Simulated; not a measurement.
**Relaxing SnC3**

Theory: DFT PBE, scalar-relativistic, plane waves, PAW. Cutoff 420 eV, Γ-centred k mesh, Gaussian smearing, no spin polarisation in the final step.

The start puts SnC3 on the ReO3 structure type (Pm-3m, No. 221), with Sn in place of Re, C in place of O, at a guessed volume.

```xyz
4
Lattice="3.9403 0.0000 0.0000 0.0000 3.9403 0.0000 0.0000 0.0000 3.9403" Properties=species:S:1:pos:R:3 pbc="T T T"
Sn    0.0000    0.0000    0.0000
C     1.9701    0.0000    0.0000
C     0.0000    1.9701    0.0000
C     0.0000    0.0000    1.9701
```

Cell and atoms relax at zero pressure; the relaxation can't lower the symmetry of the start. After a coarse first stage the cell is made exact in the group found at 0.06 Å.

Energies over the elements count from the elements' standard structures at the same level, with no empirical corrections.

(1) What does it relax into?

(2) What are its volume, energy, density and gap?

Answers

(1) It keeps Pm-3m (No. 221). The result has the ReO3 structure. Conventional cell: a = 4.376 Å. Sn is coordinated by 6 C at 2.19 Å; around C lie 2 Sn at 2.19 Å.

```cif
data_structure
_symmetry_space_group_name_H-M 'Pm-3m'
_symmetry_Int_Tables_number 221
_cell_length_a 4.3757
_cell_length_b 4.3757
_cell_length_c 4.3757
_cell_angle_alpha 90.000
_cell_angle_beta 90.000
_cell_angle_gamma 90.000
_cell_volume 83.78
loop_
_atom_site_label
_atom_site_type_symbol
_atom_site_symmetry_multiplicity
_atom_site_Wyckoff_symbol
_atom_site_fract_x
_atom_site_fract_y
_atom_site_fract_z
_atom_site_occupancy
Sn1 Sn 1 a 0.00000 0.00000 0.00000 1
C1 C 3 d 0.50000 0.00000 0.00000 1
```

(2) The volume per atom is 20.95 Å³. The density is 3.07 g/cm³, the energy over the elements is 3.95 eV/atom and the gap on the 10×10×10 mesh is 0 eV (a metal).

The final run used a 10×10×10 mesh on its 4-atom cell and 0.10 eV smearing. For metals, differences of a few meV/atom aren't resolved. A structure relaxed within its symmetry needn't be a true minimum.

Cost: 3 runs of about 0.34 core-minutes in all, on Arm Neoverse V2 (shared hosts).